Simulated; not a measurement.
# ZrS (rocksalt type): how the settings move a single-point run

Question: which choices in the input matter for ZrS (rocksalt type)?

Program: an electronic-structure code. Level of theory: reference: DFT, PBE, norm-conserving pseudopotentials, the program's default files, scalar-relativistic. These are calculated values, not measurements.

## Step 1: The starting structure

The structure is cubic, space group Fm-3m (No. 225). Conventional cell: a = 4.410 Å, b = 4.410 Å, c = 4.410 Å, α = 90.00°, β = 90.00°, γ = 90.00°. Zr (site symmetry m-3m) has 6 S at 2.21 Å in its first shell of neighbours. S (site symmetry m-3m) has 6 Zr at 2.21 Å in its first shell of neighbours.

Coordinates:

```cif
data_structure
_symmetry_space_group_name_H-M 'Fm-3m'
_symmetry_Int_Tables_number 225
_cell_length_a 4.4101
_cell_length_b 4.4101
_cell_length_c 4.4101
_cell_angle_alpha 90.000
_cell_angle_beta 90.000
_cell_angle_gamma 90.000
_cell_volume 85.77
loop_
_atom_site_label
_atom_site_type_symbol
_atom_site_symmetry_multiplicity
_atom_site_Wyckoff_symbol
_atom_site_fract_x
_atom_site_fract_y
_atom_site_fract_z
_atom_site_occupancy
Zr1 Zr 4 a 0.00000 0.00000 0.00000 1
S1 S 4 b 0.50000 0.00000 0.00000 1
```

## Step 2: The reference run

Input file input.yaml:

```yaml
crystal:
  lattice:
    - [0.0, 2.2050506293, 2.2050506293]
    - [2.2050506293, 0.0, 2.2050506293]
    - [2.2050506293, 2.2050506293, 0.0]
  atoms:
    - { symbol: Zr, position: [0.0, 0.0, 0.0] }
    - { symbol: S, position: [0.5, 0.5, 0.5] }
kpoints:
  mp_grid: { grid: [15, 15, 15] }
scf:
  occupations: { method: fermi_dirac, width: 0.08 }
hamiltonian:
  xc: pbe
  pseudopotentials: { kind: nc }
output:
  forces: true
  stress: true
  eigenvalues: true
```

Launch:

```sh
> dft run input.yaml --threads 1 --pin off --max-ram 2048MiB --backend cpu --events-out ev --progress --plain --runs-dir out
```

## Step 3: Variant: dr2_threshold 1.0e-06

Changes to input.yaml since step 2:

```diff
@@ -12,2 +12,3 @@
   occupations: { method: fermi_dirac, width: 0.08 }
+  convergence: { dr2_threshold: 1.0e-06 }
 hamiltonian:
```

## Step 4: Variant: eigensolver.kind davidson, accuracy low

Changes to input.yaml since step 2:

```diff
@@ -12,2 +12,3 @@
   occupations: { method: fermi_dirac, width: 0.08 }
+  eigensolver: { kind: davidson }
 hamiltonian:
@@ -19 +20,2 @@
   eigenvalues: true
+accuracy: low
```

**Question.** What will these runs give? Wanted: for each run, ending; energy change; pressure; gap; force.

The runs gave:

| run | ending | energy change | pressure (GPa) | gap (eV) | force (eV/Å) | cycles | time |
| --- | --- | --- | --- | --- | --- | --- | --- |
| reference | converged | 0 | 204.2 | 0.00 | 0.00 | 7 | 4.6 s |
| 1: dr2_threshold 1.0e-06 | converged | 0.0 meV/atom | 204.2 | 0.00 | 0.00 | 6 | 3.9 s |
| 2: eigensolver.kind davidson, accuracy low | converged | 0.0 meV/atom | 204.2 | 0.00 | 0.00 | 6 | 8.1 s |

Residual by cycle in the longest SCF loop of each run; runs are numbered as in the table. The quantity is the density residual dr2, in eV.

| cycle | reference | run 1 | run 2 |
| --- | --- | --- | --- |
| 1 | 0.132 | 0.132 | 0.13 |
| 2 | 0.0488 | 0.0488 | 0.0503 |
| 3 | 0.00388 | 0.00388 | 0.00185 |
| 4 | 8.4e-5 | 8.4e-5 | 7.3e-5 |
| 5 | 8.9e-6 | 8.9e-6 | 9.4e-7 |
| 6 | 7.1e-7 | 7.3e-7 | 1.4e-8 |
| 7 | 1.4e-9 | - | - |

Of the converged runs whose energies compare with the reference's, none moves it noticeably. Of the variants the dearest is «eigensolver.kind davidson, accuracy low» (8.1 s), the cheapest «dr2_threshold 1.0e-06» (3.9 s), on a shared host. The structure is not at rest: the sound run finds 204 GPa, so these are no properties of the relaxed crystal. 

Time and hardware: 3 timed runs behind this (inputs of 2 atoms) took 3.9 to 8.1 s of wall time each, on one thread of Intel Xeon 6975P-C (Granite Rapids). The machines were shared, so the times are rough. The program was a development build.
